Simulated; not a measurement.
All numbers below come from DFT PBE, scalar-relativistic, plane waves, PAW. All cells share a 420 eV cutoff and Γ-centred k meshes spaced about 0.3 Å⁻¹ or finer (0.25 for metals, 2π included). No spin polarisation.

All energies are static (0 K, no zero-point motion).

Two forms of Be₂WN₃ were relaxed alike.

A.

```cif
data_structure
_symmetry_space_group_name_H-M 'R-3m:H'
_symmetry_Int_Tables_number 166
_cell_length_a 2.8882
_cell_length_b 2.8882
_cell_length_c 21.8832
_cell_angle_alpha 90.000
_cell_angle_beta 90.000
_cell_angle_gamma 120.000
_cell_volume 158.08
loop_
_atom_site_label
_atom_site_type_symbol
_atom_site_symmetry_multiplicity
_atom_site_Wyckoff_symbol
_atom_site_fract_x
_atom_site_fract_y
_atom_site_fract_z
_atom_site_occupancy
Be1 Be 6 c 0.33333 0.66667 0.96621 1
W1 W 3 b 0.66667 0.33333 0.83333 1
N1 N 3 a 0.00000 0.00000 0.00000 1
N2 N 6 c 0.33333 0.66667 0.88890 1
```

B.

```cif
data_structure
_symmetry_space_group_name_H-M 'P2/m'
_symmetry_Int_Tables_number 10
_cell_length_a 4.3772
_cell_length_b 2.9038
_cell_length_c 4.6146
_cell_angle_alpha 90.000
_cell_angle_beta 115.633
_cell_angle_gamma 90.000
_cell_volume 52.88
loop_
_atom_site_label
_atom_site_type_symbol
_atom_site_symmetry_multiplicity
_atom_site_Wyckoff_symbol
_atom_site_fract_x
_atom_site_fract_y
_atom_site_fract_z
_atom_site_occupancy
Be1 Be 2 n 0.93467 0.50000 0.22366 1
W1 W 1 g 0.50000 0.00000 0.50000 1
N1 N 2 n 0.31536 0.50000 0.16371 1
N2 N 1 c 0.00000 0.00000 0.50000 1
```

Question: Which form is favoured at zero pressure, and by what margin per atom?

Answer: A is lower, by 164 meV/atom. A has space group R-3m (No. 166), 8.8 Å³/atom and no gap on its mesh; B has space group P2/m (No. 10), 8.8 Å³/atom and no gap. Counting N atoms around Be and W (those within 1.25 times the shortest such distance or 1.15 times the sum of covalent radii; a plus sign parts nearer from farther groups), A has Be 4, W 6 and B has Be 1+3, W 6. Both come from trial cells of a structure search.

Spin–orbit coupling, which can matter for W, is left out. With atoms moved at random, A came back. B had no clear such test and can be a saddle point.

Wall time of the runs, where recorded: PBE cell relaxation (2 runs, 6 atoms), 3.7 to 5.8 min each on one thread; PBE phonon run, 24 min on 3 threads. They ran on Intel Xeon at 2.5 GHz (Skylake/Cascade Lake). Launch command of the longest: `dft run input.yaml --threads 3 --pin off --max-ram 7680MiB --backend cpu --events-out ev --progress --plain --runs-dir out`. This isn't a like-for-like benchmark. The hosts were shared with other jobs. The program was a development build.
